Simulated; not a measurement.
**Si4Ru: competing structures**

The calculation used DFT PBE, scalar-relativistic, plane waves, PAW. Settings: cutoff 420 eV, Γ-centred meshes spaced at most about 0.3 Å⁻¹, and about 0.25 Å⁻¹ or finer for metals (2π included), Gaussian smearing. No spin polarisation.

The zero of energy is the elements' standard structures at the same level; no fitted shifts are applied.

All energies are static (0 K, no zero-point motion). Only the structures computed here compete, so a lower one can exist.

Invented guesses were relaxed alike, and ends that match in structure were merged. ΔE counts from the first row. Coordination counts Si atoms around Ru (those within 1.25 times the shortest such distance or 1.15 times the sum of covalent radii; a plus sign parts nearer from farther groups). The ends were matched against large subsets of the Crystallography Open Database and the Materials Project, so a missing match doesn't prove that a structure is unreported.

```
 #                                              reached from  type and space group  atoms  Å³/atom  coordination  ΔE (meV/atom)  gap on mesh (eV)  in databases
 1        a relaxed cell, shaken at random and relaxed again      P4/mmm (No. 123)      5     15.6          Ru 8              0              0.00      no match
 2  a cell proposed by chemical analogy, changed on relaxing      I4/mmm (No. 139)      5     15.7          Ru 8             67              0.00      no match
 3  a cell proposed by chemical analogy, changed on relaxing      P4/mmm (No. 123)      5     15.9          Ru 8             95              0.00      no match
 4                                     Eu4Ir type (I4_1/amd)    I4_1/amd (No. 141)     10     15.6          Ru 8            142              0.00      no match
 5                                               random cell      P4/mmm (No. 123)      5     14.8        Ru 8+2            302              0.00      no match
 6                                         OsCl4 type (Cmmm)         Cmmm (No. 65)      5     15.6          Ru 6            325              0.00      no match
 7                                        CrGa4 type (Im-3m)       Im-3m (No. 229)      5     16.7          Ru 8            479              0.00      no match
 8                                         SnI4 type (P-43m)       P-43m (No. 215)      5     17.0          Ru 4            684              0.00      no match
 9                                               random cell       F-43m (No. 216)      5     15.9         Ru 12            735              0.00      no match
10                                         Fe4N type (Pm-3m)       Pm-3m (No. 221)      5     19.3          Ru 6            859              0.00      no match
```

The lowest: Space group P4/mmm (No. 123), tetragonal, a = 5.293 Å, c = 2.788 Å. Si is surrounded by 2 Si at 2.40 Å, 2 Ru at 2.48 Å and 4 Si at 2.79–2.90 Å; Ru is surrounded by 8 Si at 2.48 Å and 2 Ru at 2.79 Å. Its energy over the elements is −0.20 eV/atom. Whether it is stable depends on the other phases of the system, which aren't compared here. An observed structure of this formula, if there is one, may be missing.

```yaml
crystal:
  lattice:
    - [5.29307, 0.00000, 0.00000]
    - [0.00000, 5.29307, 0.00000]
    - [0.00000, 0.00000, 2.78836]
  atoms:
    - { symbol: Si, position: [0.22638, 0.77362, 0.50000] }
    - { symbol: Si, position: [0.77362, 0.77362, 0.50000] }
    - { symbol: Si, position: [0.22638, 0.22638, 0.50000] }
    - { symbol: Si, position: [0.77362, 0.22638, 0.50000] }
    - { symbol: Ru, position: [0.50000, 0.50000, 0.00000] }
```

The second: Space group I4/mmm (No. 139), tetragonal, a = 3.833 Å, c = 10.693 Å. Around Si lie 1 Si at 2.36 Å, 2 Ru at 2.43 Å, 4 Si at 2.71 Å and 1 Si at 2.98 Å; Ru is surrounded by 8 Si at 2.43 Å. Counting Si atoms around Ru, the first and the second both have Ru 8. The first holds Si–Si units of three or more atoms (shortest 2.40 Å); the second holds Si–Si pairs (shortest 2.36 Å). Shaken at random and relaxed again, row 5 came back. Shaken at random and relaxed again, row 6 falls into row 1, 0.32 eV/atom lower, so it is a saddle point or a shallow minimum. Cells without such a test can be saddle points.

```
Si Ru
1.0
    -1.91647    1.91647    5.34627
     1.91647   -1.91647    5.34627
     1.91647    1.91647   -5.34627
Si Ru
4 1
Direct
  0.86044 0.36044 0.50000
  0.63956 0.13956 0.50000
  0.13956 0.63956 0.50000
  0.36044 0.86044 0.50000
  0.00000 0.00000 0.00000
```

Some candidate types were left out of the draw beforehand, so a known form may be missing.
